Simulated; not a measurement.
## 4 guesses for Cs4Al3Os and where they end

Theory: DFT PBE, scalar-relativistic, plane waves, PAW. All cells share a 420 eV cutoff and Γ-centred k meshes spaced about 0.3 Å⁻¹ or finer (0.25 for metals, 2π included). Collinear spin in cells that started with moments and kept them past the coarse steps, no spin elsewhere.

Each guess was relaxed in cell and atoms at zero pressure, within the symmetry of its start. These are static total energies at zero pressure. Coordination counts all near atoms (those within 1.25 times the shortest distance at each site; a plus sign parts nearer from farther groups; a slash parts the counts of unlike sites).

| guess | made from | start group | V start (Å³/atom) | end group | V end (Å³/atom) | coordination at the end | gap on mesh (eV) | largest moment (μB) | E over the lowest end (meV/atom) |
| --- | --- | --- | --- | --- | --- | --- | --- | --- | --- |
| 1 | random cell | P6/mmm | 39.9 | ? | ? | ? | ? | ? | ? |
| 2 | Ca4ZnAg3 type | Pmm2 | 42.3 | Pmm2 | 44.6 | Cs 2+7/15/7+8, Al 2, Os 2 | 0 | 0.7 | 0 |
| 3 | CrNi3Sb4 type | P-3m1 | 30.5 | P-3m1 | 45.1 | Cs 13/6+7, Al 2, Os 2 | 0 | 0.8 | 25 |
| 4 | Ho4SiGe3 type | Pmm2 | 34.4 | Pmm2 | 43.9 | Cs 11/13/15/7+8, Al 2, Os 2 | 0 | - | 7 |

Guess 1 as it starts:

```xyz
8
Lattice="6.6273 0.0000 0.0000 -3.3137 5.7394 0.0000 0.0000 0.0000 8.4005" Properties=species:S:1:pos:R:3 pbc="T T T"
Cs    0.0000    3.8263    0.0000
Cs    3.3137    1.9131    0.0000
Cs    0.0000    3.8263    4.2003
Cs    3.3137    1.9131    4.2003
Al    0.0000    0.0000    6.3320
Al    0.0000    0.0000    2.0685
Al    0.0000    0.0000    4.2003
Os    0.0000    0.0000    0.0000
```

Problem. Predict the end of this guess and its energy over the lowest end.

Solution. It ends in space group P6/mmm (No. 191), with a = 6.700 Å, c = 9.793 Å, 47.6 Å³/atom and no gap, with moments up to 0.8 μB. It lies 85 meV/atom over the lowest end, above guess 3 and so the highest of the set. Counting all near atoms, this end has Cs 6+6, Al 2, Os 2 and the lowest (guess 2) has Cs 2+7/15/7+8, Al 2, Os 2.

```xyz
8
Lattice="6.6999 0.0000 0.0000 -3.3500 5.8023 0.0000 0.0000 0.0000 9.7934" Properties=species:S:1:pos:R:3 pbc="T T T"
Cs    0.0000    3.8682    0.0000
Cs    3.3500    1.9341    0.0000
Cs    0.0000    3.8682    4.8967
Cs    3.3500    1.9341    4.8967
Al    0.0000    0.0000    7.3999
Al    0.0000    0.0000    2.3935
Al    0.0000    0.0000    4.8967
Os    0.0000    0.0000    0.0000
```

Energies over the elements count from the elements' standard structures at the same level, with no fitted energy shifts.

Problem. Is the lowest end bound against the elements?

Solution. No: its formation energy is +0.54 eV/atom. A positive value: parting into the elements would lower its energy.

For metals, differences of a few meV/atom aren't resolved. Spin–orbit coupling, which can matter for Os, is left out. The magnetic state reached may not be the lowest. Cells relaxed within their symmetry can be saddle points. A lower structure may well exist outside this small set. Some structure types and database cells were kept out of the candidates from the start, so a known form may be missing.

Cost: 8 of the runs behind this (PBE cell relaxation; inputs of 8 atoms) took 82 s to 20 min of wall time each (median 6.7 min), on 1 to 4 threads of Arm Neoverse N1. Launch command of the longest: `dft run input.yaml --threads 4 --pin off --max-ram 10240MiB --backend cpu --events-out ev --progress --plain --runs-dir out`. The hosts were shared, so the times are rough. The program was a development build.
